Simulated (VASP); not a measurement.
# BeSe in VASP: relaxing the cell with several functionals

Aim: the equilibrium cell of BeSe built on the zincblende prototype with PBE, PBEsol and LDA.

Program: VASP 6.6.1. PAW datasets, plane waves, zero pressure. Computed at 0 K without zero-point motion; spin polarisation is off.

### Step 1. The structure to begin with

The symmetry is F-43m (No. 216, cubic); a = 4.785 Å in the conventional setting, 13.69 Å³ an atom. Be has 4 Se at 2.07 Å; Se has 4 Be at 2.07 Å.

Coordinates:

```cif
data_structure
_symmetry_space_group_name_H-M 'F-43m'
_symmetry_Int_Tables_number 216
_cell_length_a 4.7846
_cell_length_b 4.7846
_cell_length_c 4.7846
_cell_angle_alpha 90.000
_cell_angle_beta 90.000
_cell_angle_gamma 90.000
_cell_volume 109.53
loop_
_atom_site_label
_atom_site_type_symbol
_atom_site_symmetry_multiplicity
_atom_site_Wyckoff_symbol
_atom_site_fract_x
_atom_site_fract_y
_atom_site_fract_z
_atom_site_occupancy
Be1 Be 4 a 0.00000 0.00000 0.00000 1
Se1 Se 4 d 0.25000 0.25000 0.75000 1
```

### Step 2. Relaxation with PBE

Input file INCAR:

```
ENCUT = 600.000000
SIGMA = 0.020000
EDIFF = 1.00e-07
EDIFFG = -5.00e-03
GGA = PE
PREC = Accurate
IBRION = 2
ISIF = 3
ISMEAR = -1
NBANDS = 11
NELM = 120
NSW = 40
LASPH = .TRUE.
LCHARG = .FALSE.
LWAVE = .FALSE.
LREAL = .FALSE.
```

Input file KPOINTS:

```
KPOINTS created by Atomic Simulation Environment
0
Gamma
8 8 8
0 0 0
```

Input file POSCAR:

```
Be Se
 1.0000000000000000
     0.0000000000000000    2.3923085754000000    2.3923085754000000
     2.3923085754000000    0.0000000000000000    2.3923085754000000
     2.3923085754000000    2.3923085754000000    0.0000000000000000
 Be  Se
   1   1
Cartesian
  0.0000000000000000  0.0000000000000000  0.0000000000000000
  1.1961542877000000  1.1961542877000000  1.1961542877000000
```

The run uses the recommended PBE PAW datasets (8 valence electrons a neutral cell).

On the command line:

```sh
$ mpirun -np 1 vasp_std
```

The runs that follow: Relaxing with PBEsol; Relaxation with LDA.

**Question.** What will these runs give? Wanted: for each run, a; volume; space group.

As calculated:

| level | a (Å) | volume (Å³/atom) | space group |
| --- | --- | --- | --- |
| PBE | 5.181 | 17.389 | F-43m |
| PBEsol | 5.135 | 16.927 | F-43m |
| LDA | 5.087 | 16.459 | F-43m |

The PBE run changed the volume by +27.0 % from its own start of 13.69 Å³/atom. LDA gives the smallest cell and PBE the largest, 5.6 % apart in volume. LDA's volume lies 5.3 % below PBE's.

Wall times with 2 atoms in the input: LDA relaxation, 12 s; PBE relaxation, 14 s; PBEsol relaxation, 15 s. They ran on one MPI rank of Intel Xeon Platinum 8488C. This isn't a like-for-like benchmark. The hosts were shared with other jobs.
